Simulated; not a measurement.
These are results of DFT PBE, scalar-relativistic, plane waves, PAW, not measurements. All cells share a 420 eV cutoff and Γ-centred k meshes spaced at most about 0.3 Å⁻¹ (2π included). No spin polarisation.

These are static total energies at zero pressure.

Two relaxed structures of RbNa3Te2:

A.

```cif
data_structure
_symmetry_space_group_name_H-M 'P-3m1'
_symmetry_Int_Tables_number 164
_cell_length_a 5.2553
_cell_length_b 5.2553
_cell_length_c 8.6271
_cell_angle_alpha 90.000
_cell_angle_beta 90.000
_cell_angle_gamma 120.000
_cell_volume 206.35
loop_
_atom_site_label
_atom_site_type_symbol
_atom_site_symmetry_multiplicity
_atom_site_Wyckoff_symbol
_atom_site_fract_x
_atom_site_fract_y
_atom_site_fract_z
_atom_site_occupancy
Rb1 Rb 1 a 0.00000 0.00000 0.00000 1
Na1 Na 2 d 0.33333 0.66667 0.34062 1
Na2 Na 1 b 0.00000 0.00000 0.50000 1
Te1 Te 2 d 0.33333 0.66667 0.71581 1
```

B.

```cif
data_structure
_symmetry_space_group_name_H-M 'P-6m2'
_symmetry_Int_Tables_number 187
_cell_length_a 5.1354
_cell_length_b 5.1354
_cell_length_c 8.2666
_cell_angle_alpha 90.000
_cell_angle_beta 90.000
_cell_angle_gamma 120.000
_cell_volume 188.80
loop_
_atom_site_label
_atom_site_type_symbol
_atom_site_symmetry_multiplicity
_atom_site_Wyckoff_symbol
_atom_site_fract_x
_atom_site_fract_y
_atom_site_fract_z
_atom_site_occupancy
Rb1 Rb 1 a 0.00000 0.00000 0.00000 1
Na1 Na 1 b 0.00000 0.00000 0.50000 1
Na2 Na 1 c 0.33333 0.66667 0.00000 1
Na3 Na 1 d 0.33333 0.66667 0.50000 1
Te1 Te 2 i 0.66667 0.33333 0.26043 1
```

Question: Which is lower in energy, and by how much?

Answer: A is lower, by 0.34 eV/atom. A has space group P-3m1 (No. 164), 34.4 Å³/atom and a gap of 1.69 eV on its mesh; B has space group P-6m2 (No. 187), 31.5 Å³/atom and a gap of 0.26 eV. Counting Te atoms around Na and Rb (those within 1.25 times the shortest such distance or 1.15 times the sum of covalent radii, 1.27 where that leaves under three; the shortest distance is added where it exceeds 1.18 times the sum of covalent radii; a slash parts the counts of unlike sites), A has Rb 6, Na 4/6 and B has Rb 6, Na 6/6 from 3.7 Å. The lower one is the more open, so pressure narrows the difference. In A, Rb has 6 Te at 3.90 Å and 8 Na at 4.22–4.31 Å; Na on a site of symmetry 3m is surrounded by 4 Te at 3.07–3.24 Å, 3 Na at 3.33 Å, 3 Na at 4.09 Å and 3 Rb at 4.22 Å; Te is surrounded by 4 Na at 3.07–3.24 Å, 3 Na at 3.56 Å and 3 Rb at 3.90 Å; 1 more site not described. In B, Rb has 3 Na at 2.96 Å, 6 Te at 3.66 Å and 2 Na at 4.13 Å; Na on its first site is surrounded by 3 Na at 2.96 Å, 6 Te at 3.57 Å and 2 Rb at 4.13 Å; around Te lie 9 Na at 3.57–3.66 Å, 3 Rb at 3.66 Å, 1 Te at 3.96 Å and 1 Te at 4.31 Å; 2 more sites not described. Both come from invented guesses. Checks on A: no imaginary mode on a 2×2×1 q mesh.

These runs have no spin–orbit coupling, which can matter for Te. Kohn–Sham gaps at this level usually fall short of measured ones. The missing spin–orbit coupling can work the other way here. Cells relaxed within their symmetry can be saddle points.
